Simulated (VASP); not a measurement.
**B17N16: single point with PBEsol**

B17N16, a slab with vacuum:

```
B N
1.0
    10.04000    0.00000    0.00000
    -5.02000    8.69490    0.00000
     0.00000    0.00000   11.00000
B N
17 16
Direct
  0.99918 0.00235 0.08975
  0.99992 0.25278 0.08698
  0.99973 0.50260 0.08479
  0.99874 0.75181 0.08488
  0.24475 0.99912 0.09320
  0.25097 0.25427 0.09291
  0.24995 0.50259 0.08484
  0.24942 0.75176 0.08493
  0.50141 0.99911 0.09336
  0.50348 0.25992 0.12435
  0.49958 0.50293 0.09061
  0.50012 0.75181 0.08496
  0.75021 0.00236 0.08975
  0.75037 0.25429 0.09283
  0.75040 0.50292 0.09059
  0.74965 0.75226 0.08831
  0.43772 0.12793 0.24840
  0.16650 0.08579 0.09372
  0.16632 0.33594 0.08625
  0.16649 0.58590 0.08428
  0.16563 0.83497 0.08507
  0.41452 0.08203 0.10709
  0.41584 0.33807 0.09797
  0.41642 0.58623 0.08442
  0.41639 0.83496 0.08515
  0.66635 0.08581 0.09367
  0.66928 0.33806 0.09797
  0.66673 0.58639 0.09093
  0.66666 0.83612 0.08744
  0.91646 0.08588 0.08908
  0.91669 0.33595 0.08617
  0.91687 0.58622 0.08436
  0.91651 0.83611 0.08738
```

The cell was built by a generator and needn't be a form met in nature.

- Program: VASP 6.6.1
- Task: single point
- Functional: PBEsol
- Potentials or basis: VASP PAW PBE potentials, release 64 (B, N)
- Cutoff: 520 eV
- k mesh: 1 × 1 × 1
- Occupations: fermi-dirac, width 0.05 eV
- Spin: collinear spin, typed start

```json
{"Largest force": "0.032 eV/Å", "Band gap on the k mesh": "1.04 eV, direct", "Net moment": "1.00 μB per cell", "Site moments": "B -0.00, +0.00, +0.12, +0.30; N +0.01, -0.00, +0.00, +0.03 μB", "Valence electrons inside the program's atomic spheres": "B 2.16, 2.17, 2.15, 2.11, 1.61; N 4.00, 4.01, 3.98"}
```

Forces on the atoms (eV/Å):
```
B    0.009  0.009 -0.005
B   -0.001  0.000 -0.009
B    0.009  0.000 -0.006
B    0.005  0.005 -0.001
B   -0.008 -0.008  0.004
B    0.001  0.002  0.003
B   -0.011  0.002 -0.006
B   -0.003 -0.003  0.013
B    0.004 -0.006 -0.013
B    0.001 -0.013  0.003
B    0.010  0.005  0.002
B   -0.004  0.005 -0.004
B   -0.005  0.008 -0.004
B   -0.006  0.000  0.009
B   -0.010  0.007  0.003
B    0.004 -0.001 -0.003
B   -0.002  0.015  0.026
N    0.002  0.007 -0.007
N   -0.002  0.000  0.001
N    0.000 -0.012 -0.003
N   -0.007 -0.001 -0.007
N    0.009 -0.025 -0.019
N    0.001 -0.007  0.002
N    0.006  0.000  0.003
N    0.010  0.004 -0.001
N   -0.006  0.003 -0.001
N   -0.001 -0.005 -0.005
N   -0.002  0.014  0.002
N    0.002 -0.003  0.003
N    0.000  0.000  0.011
N    0.005  0.000  0.000
N   -0.005  0.001  0.003
N   -0.006 -0.002  0.004
```

Levels at points of the mesh, in eV from the valence-band top:
Spin up:
```csv
k point,band 64,band 65,band 66,band 67,band 68,band 69
"(0.00, 0.00, 0.00)",-2.79,-1.70,0.00,1.04,2.56,3.03
```
Spin down:
```tsv
k point	band 62	band 63	band 64	band 65	band 66	band 67	band 68	band 69
(0.00, 0.00, 0.00)	-2.93	-2.91	-2.73	-1.24	1.09	1.30	2.59	3.05
```

Run time: 15 min on 1 thread of AMD EPYC 7R43 64-Core Processor (Zen 3), with other jobs on the host, peak memory 1.3 GiB.

Caveat: the PAW data sets were made with another functional, which shifts forces and pressure a little. PBEsol gaps usually lie below the measured ones, often by a third to a half.
